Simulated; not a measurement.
**TiSe (NiAs-type structure)**

Computed with an electronic-structure code (plane waves, PAW, 420 eV cutoff): PBE, scalar-relativistic, collinear spin, Γ-centred 12×12×6 mesh, 0.05 eV Gaussian smearing. The datasets are the program's generated set soft_2.

```yaml
crystal:
  lattice:
    - [3.41589, 0.00000, 0.00000]
    - [-1.70795, 2.95825, 0.00000]
    - [0.00000, 0.00000, 6.82258]
  atoms:
    - { symbol: Ti, position: [0.00000, 0.00000, 0.00000] }
    - { symbol: Ti, position: [0.00000, 0.00000, 0.50000] }
    - { symbol: Se, position: [0.33333, 0.66667, 0.25000] }
    - { symbol: Se, position: [0.66667, 0.33333, 0.75000] }
```

The Crystallography Open Database holds a cell of this formula and space group, from which this one stands far in volume, proportions or bonds. The database's entry of this formula in the relaxed cell's space group, P6_3/mmc, has axes of 3.559 × 3.559 × 6.220 Å and 17.06 Å³/atom (1963), the relaxed one 3.416 × 3.416 × 6.823 Å and 17.24.

Magnetic state: non-magnetic, site spin moments none.

The geometry was relaxed with PBE and stays fixed; the gap of the first row includes a band path, the others are on their meshes. A negative pressure means that the level wants a smaller cell.

```json
{"level": "PBE", "k-mesh": "12×12×6", "gap (eV)": "metal", "P (GPa)": "0.0", "rough cost (core-min)": "–"}
{"level": "LDA", "k-mesh": "12×12×6", "gap (eV)": "metal", "P (GPa)": "-8.3", "rough cost (core-min)": "–"}
```

Problem. Give the gap and the pressure for PBEsol (12×12×6).

Solution. Gap zero (metallic), pressure -5.1 GPa.

Problem. What do the gap and the pressure become under PBE with spin–orbit coupling, moments started along [001] (12×12×6)?

Solution. Gap zero (metallic), pressure 0.0 GPa; cost about 4 core-minutes.

**Reading the ladder.**

To first order a pressure P at this geometry moves the equilibrium volume by ΔV/V ≈ P/B0, with B0 = 110 GPa from PBE's equation of state: PBEsol −5.10/109.5 = −4.7 %, about 16.4 Å³/atom; LDA −8.31/109.5 = −7.6 %, about 15.9 Å³/atom (from 17.24). These are estimates, not relaxations, and those over 6 % overshoot where the cell shrinks, since it stiffens.

The pressures rise from LDA over PBEsol to PBE. The gradient terms favour an uneven density and so weaken the binding; PBEsol's are smaller than PBE's, and LDA has none.

Pressures are a third of the stress tensor's trace; costs are rough, on shared cores (Arm Neoverse V2).
